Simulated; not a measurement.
Zr2Cl: from a guess to a relaxed structure

Theory: DFT PBE, scalar-relativistic, plane waves, PAW. Cutoff 420 eV, Gaussian smearing, Γ-centred meshes. Cell and atoms relax first on a coarse mesh, the cell is then made exact in the group found at 0.06 to 0.08 Å, and last on a converged mesh; the steps can't lower the symmetry of their start. No spin polarisation.

This trial cell of Zr2Cl was written down by chemical analogy (P6_3/mmc, No. 194). Its size is a guess.

```cif
data_structure
_symmetry_space_group_name_H-M 'P6_3/mmc'
_symmetry_Int_Tables_number 194
_cell_length_a 3.3000
_cell_length_b 3.3000
_cell_length_c 12.6600
_cell_angle_alpha 90.000
_cell_angle_beta 90.000
_cell_angle_gamma 120.000
_cell_volume 119.40
loop_
_atom_site_label
_atom_site_type_symbol
_atom_site_symmetry_multiplicity
_atom_site_Wyckoff_symbol
_atom_site_fract_x
_atom_site_fract_y
_atom_site_fract_z
_atom_site_occupancy
Zr1 Zr 4 f 0.33333 0.66667 0.39500 1
Cl1 Cl 2 b 0.00000 0.00000 0.25000 1
```

Formation energies are uncorrected and refer to the elements' standard structures at the same level (Cl₂ as a molecule).

**Question.** Describe the relaxed structure.

**Answer.** The symmetry stays P6_3/mmc (No. 194). The volume per atom grows by 3.0 %, from 19.9 to 20.5 Å³. The shortest distance goes from 2.65 Å (Zr–Cl) to 2.76 Å (Zr–Cl). Conventional cell: a = 3.306 Å, c = 13.001 Å. Zr has 3 Cl at 2.76 Å and 9 Zr at 3.15–3.31 Å; Cl is surrounded by 6 Zr at 2.76 Å and 6 Cl at 3.31 Å.

```
CELL_PARAMETERS angstrom
3.30557 0.00000 0.00000
-1.65279 2.86271 0.00000
0.00000 0.00000 13.00053
ATOMIC_POSITIONS crystal
Zr 0.33333 0.66667 0.40371
Zr 0.33333 0.66667 0.09629
Zr 0.66667 0.33333 0.90371
Zr 0.66667 0.33333 0.59629
Cl 0.00000 0.00000 0.25000
Cl 0.00000 0.00000 0.75000
```

**Question.** How does it come out in energy, and is it a metal?

**Answer.**

* Energy over the elements: −0.58 eV/atom
* Gap on the 12×12×4 mesh of the 6-atom cell: 0 eV (a metal)

The last run used Gaussian smearing of 0.10 eV. A structure relaxed within its symmetry needn't be a true minimum. Another cell of the same search, in R-3m, lies 258 meV/atom lower, so this cell isn't the stable form at this level.

Wall time of the runs with 6 atoms in the input, where recorded: PBE single point, 32 s; PBE cell relaxation (3 runs), 57 s to 16 min each. They ran on one thread of Intel Xeon at 2.5 GHz (Skylake/Cascade Lake). Launch command: `dft run input.yaml --threads 1 --pin off --max-ram 2560MiB --backend cpu --events-out ev --progress --plain --runs-dir out`. Each time covers all that its run computed. The hosts were shared, and the program was a development build.
